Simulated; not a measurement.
Input

```yaml
crystal:
  lattice:
    - [6.2372391575, 0.0, 0.0]
    - [0.0, 6.2372391575, 0.0]
    - [0.0, 0.0, 6.2372391575]
  atoms:
    - { symbol: Pb, position: [0.0, 0.0, 0.0] }
    - { symbol: Pb, position: [0.5, 0.5, 0.5] }
    - { symbol: Pb, position: [0.25, 0.0, 0.5] }
    - { symbol: Pb, position: [0.75, 0.0, 0.5] }
    - { symbol: Pb, position: [0.5, 0.25, 0.0] }
    - { symbol: Pb, position: [0.5, 0.75, 0.0] }
    - { symbol: Pb, position: [0.0, 0.5, 0.25] }
    - { symbol: Pb, position: [0.0, 0.5, 0.75] }
hamiltonian:
  xc: lda
  pseudopotentials:
    kind: paw
    paw:
      Pb: "pseudopotentials/Pb.paw"
basis:
  ecutwfc: 420
  fft_grid_basis: typed
kpoints:
  mp_grid: { grid: [4, 4, 4], shift: [0, 0, 0] }
magnetization:
  spin_polarized: false
scf:
  occupations: { method: fermi_dirac, width: 0.1 }
relax:
  max_steps: 60
  f_tol: 0.01
  cell: {}
```

and its output:

```
Warning: the record states the generating functional pbe (its physics header spells it `PBE`), which answers neither for hamiltonian.xc's functional nor for the lda family's — results may be inconsistent (PPs are generated against a specific XC)
Engine: dft, x86_64-unknown-linux-gnu
Pseudopotentials: kind: paw
Pseudopotential: Pb, paw, valence charge 14, recommended cutoff 420 eV (normal) 
Functional definition: SPW92
  exchange = slater_x
  correlation = pw_c
Crystal: 8 atoms, lattice volume = 242.648 Å³
Basis set: ecut = 420 eV, 4729 PW (Γ)
Bands: 68, of which v1, the nominal top of the filled ones, is band 56 counted from 1 (55 counted from 0)
Symmetry: 48 space group operations
Space group: Pm-3n (ITA 223), of the structure as read, at distance tolerance 6.2e-5 Å
k-points: 10 of 64
Non-local potential: Pb, projectors of the file, l = 0: 2, l = 1: 2, l = 2: 2, l = 3: 2
PAW form: soft (Blöchl's): semilocal exchange-correlation on the pseudo side does not see the compensation charge
PAW frozen core: Pb, regenerated for the run's functional, and the local potential with it (the file was generated under x = pbe(κ = 0.804, μ = 0.2195149727645171), c = pbe(β = 0.06672455060314922))
PAW one-centre angular grid: Pb, 590 points (default); XC on 64 Gauss nodes
Initial density: superposition of atomic densities (neutral atoms: chi_scale 0, normalization atom), corrected by the library's trained network
Initial wavefunctions: pseudopotential atomic-orbital guess
Functional: x = slater, c = lda
SCF iter   1: F=—  HF=-92818.220173 eV  |F-HF|=—  |Δ(HF+E_count)|=         —  Δρ=5.24e-3  dr2=3.81e-2  ethr=1.77e-3  ⟨swp⟩=8.2  Hψ=2897  notcnv=0  defer=3
SCF iter   2: F=—  HF=-92818.217544 eV  |F-HF|=—  |Δ(HF+E_count)|=   2.63e-3  Δρ=2.79e-3  dr2=1.16e-2  ethr=3.40e-5  ⟨swp⟩=2.6  Hψ=1288  notcnv=0  defer=3
SCF iter   3: F=—  HF=-92818.213865 eV  |F-HF|=—  |Δ(HF+E_count)|=   3.68e-3  Δρ=2.93e-4  dr2=4.04e-4  ethr=1.04e-5  ⟨swp⟩=2.0  Hψ=1099  notcnv=0  defer=3
SCF iter   4: F=—  HF=-92818.213819 eV  |F-HF|=—  |Δ(HF+E_count)|=   4.67e-5  Δρ=1.11e-4  dr2=3.99e-5  ethr=3.60e-7  ⟨swp⟩=2.0  Hψ=834  notcnv=0  defer=3
SCF iter   5: F=—  HF=-92818.213749 eV  |F-HF|=—  |Δ(HF+E_count)|=   7.00e-5  Δρ=1.93e-5  dr2=1.32e-6  ethr=3.56e-8  ⟨swp⟩=2.1  Hψ=876  notcnv=0  defer=3
SCF iter   6: F=—  HF=-92818.213748 eV  |F-HF|=—  |Δ(HF+E_count)|=   3.13e-7  Δρ=6.39e-6  dr2=1.03e-7  ethr=1.18e-9  ⟨swp⟩=2.0  Hψ=1243  notcnv=0  defer=3
SCF iter   7: F=-92818.213748 eV  HF=-92818.213748 eV  |F-HF|=6.23e-9  |Δ(HF+E_count)|=   1.49e-8  Δρ=2.64e-6  dr2=1.37e-8  ethr=8.93e-11  ⟨swp⟩=4.0  Hψ=2013  notcnv=0
SCF 1 converged in 7 iterations: F = -92818.213748 eV  dr2 = 1.37e-8
relax step   1: F+E_penalty+E_count = -92818.21374821 eV  Δ(F+E_penalty+E_count) = +0.000e0 eV  max|allowed force component| = 2.862e-17 eV/Å  Δτ_max = 0.0000 Å  P = -0.703 GPa  Ω = 242.648 Å³  (7 SCF iters, dr2 threshold 1.00e-7 eV, accepted)
...
SCF iter   1: F=—  HF=-92818.221804 eV  |F-HF|=—  |Δ(HF+E_count)|=         —  Δρ=1.77e-5  dr2=1.43e-7  ethr=5.50e-8  ⟨swp⟩=3.8  Hψ=4974  notcnv=0
SCF iter   2: F=—  HF=-92818.221745 eV  |F-HF|=—  |Δ(HF+E_count)|=   5.95e-5  Δρ=9.13e-6  dr2=3.51e-8  ethr=1.28e-10  ⟨swp⟩=2.7  Hψ=1286  notcnv=0
SCF iter   3: F=—  HF=-92818.221745 eV  |F-HF|=—  |Δ(HF+E_count)|=   2.71e-9  Δρ=1.14e-6  dr2=1.11e-9  ethr=3.13e-11  ⟨swp⟩=2.7  Hψ=1277  notcnv=0
SCF iter   4: F=-92818.221745 eV  HF=-92818.221745 eV  |F-HF|=1.02e-10  |Δ(HF+E_count)|=  1.60e-10  Δρ=1.04e-7  dr2=3.21e-11  ethr=1.00e-12  ⟨swp⟩=3.6  Hψ=2723  notcnv=0
SCF 4 converged in 4 iterations: F = -92818.221745 eV  dr2 = 3.21e-11
relax step   4: F+E_penalty+E_count = -92818.22174466 eV  Δ(F+E_penalty+E_count) = +3.691e-4 eV  max|allowed force component| = 2.891e-17 eV/Å  Δτ_max = 0.0000 Å  P = -0.008 GPa  Ω = 239.114 Å³  stress off target by 7.74e-3 GPa  SCF on the basis re-selected at this cell (its energy is not comparable with the rows above)  (4 SCF iters)
basis re-selected at this cell: Δ(F+E_penalty+E_count) = +3.691e-4 eV, ΔP = -0.001 GPa vs the last step (what re-selecting the basis moved, of the pressure what is left beyond the Pulay correction that the steps carried, after the strain that the cell walked since its last selection, with what the two solves' SCF thresholds leave and, on support functions, any second-order correction that the steps lacked; it is no measure of the basis error at this ecutwfc). This SCF's stress stands 7.74e-3 GPa from its target on what of the cell is left free (relax.cell.stress_tol is 5.00e-2 GPa) and its largest allowed force component is 2.89e-17 eV/Å (relax.f_tol is 1.00e-2 eV/Å): within both
SCF converged after 4 iterations
Free energy (F): -92818.221745 eV
Harris-Foulkes:  -92818.221745 eV  (|F-HF|=1.02e-10)
Internal energy: -92818.044088 eV  (E = F + TS)
E sigma→0 (E₀):  -92818.132916 eV
Entropy (-TS):   -0.177657 eV (-22.207 meV/atom)
Fermi energy:    10.841913 eV
--- Per-component energies (eV) ---
  E_band       = -306.305896
  E_kinetic    = 2321.023597
  E_local      = -8125.105084  (includes V_loc(G=0)·N_el)
  E_nonlocal   = 2828.987564
  E_hartree    = 3216.034644
  E_xc         = -1756.569487
  E_vxc        = -1072.533435  (∫ρ·V_xc dr)
  E_paw        = -80818.875084  (= ΣΔE_a)
  E_vpaw       = -2690.748298  (= ΣTr[D̂ρ^β])
  E_aug_tail   = 0.000339  (compensation charges beyond the density's cutoff)
  E_ewald      = -10482.918869
  E_core_change = -0.621709  (= ΣΔE_core)
  E_smearing   = -0.177657  (= −TS)
  E_closure    = 0.000000  (closes the sum)
  Σ components = -92818.221745   (vs F -92818.221745, Δ=0.00e0)
--- Forces (eV/Å), atoms counted from 1 ---
  atom   1  Pb     0.00000000     0.00000000     0.00000000
  atom   2  Pb     0.00000000    -0.00000000     0.00000000
  atom   3  Pb    -0.00000000    -0.00000000    -0.00000000
  atom   4  Pb     0.00000000     0.00000000     0.00000000
  atom   5  Pb     0.00000000    -0.00000000     0.00000000
  atom   6  Pb    -0.00000000     0.00000000    -0.00000000
  atom   7  Pb    -0.00000000     0.00000000     0.00000000
  atom   8  Pb     0.00000000     0.00000000    -0.00000000
  max |Σ_I F_I| component: 1.33e-17 eV/Å
--- Stress (GPa, compression-positive) ---
       -0.007738      -0.000000       0.000000
       -0.000000      -0.007738       0.000000
        0.000000       0.000000      -0.007738
  P = ⅓ Tr σ = -0.0077 GPa (-0.077 kbar)
--- Relaxed structure (3 steps of the walk, 3 accepted, 1 SCFs on fresh bases) ---
  F+E_penalty+E_count = -92818.22174466 eV   max|allowed force component| = 2.891e-17 eV/Å   (the final SCF, on the basis selected at the relaxed cell)
  cell:  # Å, volume = 239.1140 Å³
    - [6.206808312625036, -6.419766481290789e-35, -1.2839532962581572e-34]
    - [-1.925929944387236e-34, 6.206808312625036, 0.0]
    - [-6.419766481290786e-35, 0.0, 6.206808312625036]
  atoms:
    - { symbol: Pb, position: [-7.515484455395973e-35, 5.628788163805302e-36, 8.604004764673824e-36] }
    - { symbol: Pb, position: [0.5, 0.5, 0.5] }
    - { symbol: Pb, position: [0.25, -9.215130336744116e-35, 0.5] }
    - { symbol: Pb, position: [0.75, -1.6243074415552459e-35, 0.5] }
    - { symbol: Pb, position: [0.5, 0.25, -4.261796752595445e-36] }
    - { symbol: Pb, position: [0.5, 0.75, -1.6886364491415916e-36] }
    - { symbol: Pb, position: [6.781637480669504e-35, 0.5, 0.25] }
    - { symbol: Pb, position: [3.6938451165248794e-35, 0.5, 0.75] }
```

Time and hardware: the run behind this (8 atoms in its input) needed 32 s of wall time on 2 threads (processor not recorded). The program was a development build.
